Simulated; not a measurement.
All numbers below come from DFT PBE, scalar-relativistic, plane waves, PAW. Settings: cutoff 420 eV, Γ-centred meshes spaced at most about 0.3 Å⁻¹, and about 0.25 Å⁻¹ or finer for metals (2π included), Gaussian smearing. No spin polarisation in the final relaxations.

These are static total energies at zero pressure. All come from trial cells, and lower structures may exist.

Question: Order these relaxed structures of GaB2As3 by energy, lowest first, with the energy over the lowest of them.
1.

```
Ga B As
1.0
     5.95169    0.00000    0.00000
    -2.97585    5.15432    0.00000
     0.00000    0.00000    3.12404
Ga B As
1 2 3
Direct
  0.00000 0.00000 0.00000
  0.66667 0.33333 0.00000
  0.33333 0.66667 0.00000
  0.50000 0.00000 0.50000
  0.50000 0.50000 0.50000
  0.00000 0.50000 0.50000
```

2.

```
Ga B As
1.0
     3.92263    0.00000    0.00000
     0.00000    3.92263    0.00000
     0.00000    0.00000    6.88879
Ga B As
1 2 3
Direct
  0.50000 0.50000 0.83371
  0.00000 0.00000 0.43753
  0.50000 0.50000 0.14239
  0.50000 0.00000 0.28781
  0.00000 0.50000 0.28781
  0.00000 0.00000 0.73666
```

3.

```
Ga B As
1.0
     4.29801    0.00000    0.00000
    -2.14901    3.72219    0.00000
     0.00000    0.00000    6.25832
Ga B As
1 2 3
Direct
  0.00000 0.00000 0.00000
  0.66667 0.33333 0.36582
  0.33333 0.66667 0.63418
  0.00000 0.00000 0.50000
  0.66667 0.33333 0.71171
  0.33333 0.66667 0.28829
```

4.

```
Ga B As
1.0
     3.40298    0.00000    0.00000
     0.00000    3.40298    0.00000
     0.00000    0.00000    9.38742
Ga B As
1 2 3
Direct
  0.00000 0.00000 0.00000
  0.00000 0.50000 0.59440
  0.50000 0.00000 0.40560
  0.50000 0.50000 0.00000
  0.00000 0.50000 0.37222
  0.50000 0.00000 0.62778
```

Answer: 2 (0 meV/atom), 1 (334 meV/atom), 4 (350 meV/atom), 3 (482 meV/atom). Forms: 2 P4mm; 1 P6/mmm; 4 P-4m2; 3 P-3m1. Even the lowest lies +0.48 eV/atom against the elements.

No dispersion correction is applied, so the spacing and binding between layers, chains or molecules are poorly described (P-4m2), and this can change margins and order among such cells. Cells relaxed within their symmetry can be saddle points. Some structure types and database cells were kept out of the candidates from the start, so a known form may be missing.

Run times: 4 of the runs behind this (PBE cell relaxation; inputs of 6 atoms) took 55 s to 3.6 min of wall time each, on one thread of Arm Neoverse V2. Launch command: `dft run input.yaml --threads 1 --pin off --max-ram 2560MiB --backend cpu --events-out ev --progress --plain --runs-dir out`. The hosts were shared, and the program was a development build.
